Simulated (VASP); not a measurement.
# SIGMA of the atom for one kind of calculation, how far the need varies

VASP 6.6.1, atomisation energy. Wanted: atomisation energy within 0.03 eV.

Each entry is the loosest tested value from which on all tighter ones lie within half of the tolerance of the tightest run of that material's series.

| Material | Functional | SIGMA of the atom |
|---|---|---|
| PbS (molecule in box) | PBE | 0.01 |
| IF (molecule in box) | LDA | 0.01 |
| SiH₂Cl₂ (molecule in box) | PBE | 0.01 |
| SiH₃F (molecule in box) | PBE | 0.05 |
| ZrO₂ (molecule in box) | LDA | 0.05 |
| BiCl₃ (molecule in box) | RPBE | 0.1 |

Run times: 6 timed runs behind this (inputs of 2 to 5 atoms) took 16 to 86 min of wall time each (median 59 min), on 4 MPI ranks of various AMD EPYC and Intel Xeon processors. The hosts were shared, so the times are rough.
